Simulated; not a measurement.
Structures of VP3: which is lowest?

Plane-wave DFT with scalar-relativistic PAW potentials, cutoff 420 eV, Γ-centred meshes chosen by cell and gap, Gaussian smearing with energies taken to zero width. Every cell was relaxed (cell and atoms) in a run of its own, within the symmetry of its start. Functional: PBE.

Relaxed structures (starts from databases or built by putting these elements on another compound's sites):
A. P6_3/mmc, 8 atoms in the computed cell, a = 5.476 Å, c = 4.485 Å; sites (symmetry × multiplicity) V -6m2 × 2, P mm2 × 6; start: built
B. Pm-3m, 4 atoms in the computed cell, a = 4.503 Å; sites (symmetry × multiplicity) V m-3m × 1, P 4/mm.m × 3; start: built

Task: Rank them by energy. Could pressure change the order?

Result:
| structure | group | E − E(lowest) (meV/atom) | V (Å³/atom) | gap on mesh (eV) |
| --- | --- | --- | --- | --- |
| A | P6_3/mmc | 0.0 | 14.56 | 0.00 |
| B | Pm-3m | 92 | 22.83 | 0.00 |

A is lowest, 92 meV/atom under B. The lowest is also the densest of these, so pressure wouldn't bring one of the others in at first order. Other structures may lie lower than all of these, and vibrations aren't counted.

Cost: of two timed runs behind this (PBE cell relaxation; inputs of 4 to 8 atoms), the shorter needed 15 s of wall time and the longer 92 s, on one thread of Arm Neoverse V2. Launch command: `dft run input.yaml --threads 1 --pin off --max-ram 2560MiB --backend cpu --events-out ev --progress --plain --runs-dir out`. The hosts were shared, and the program was a development build.
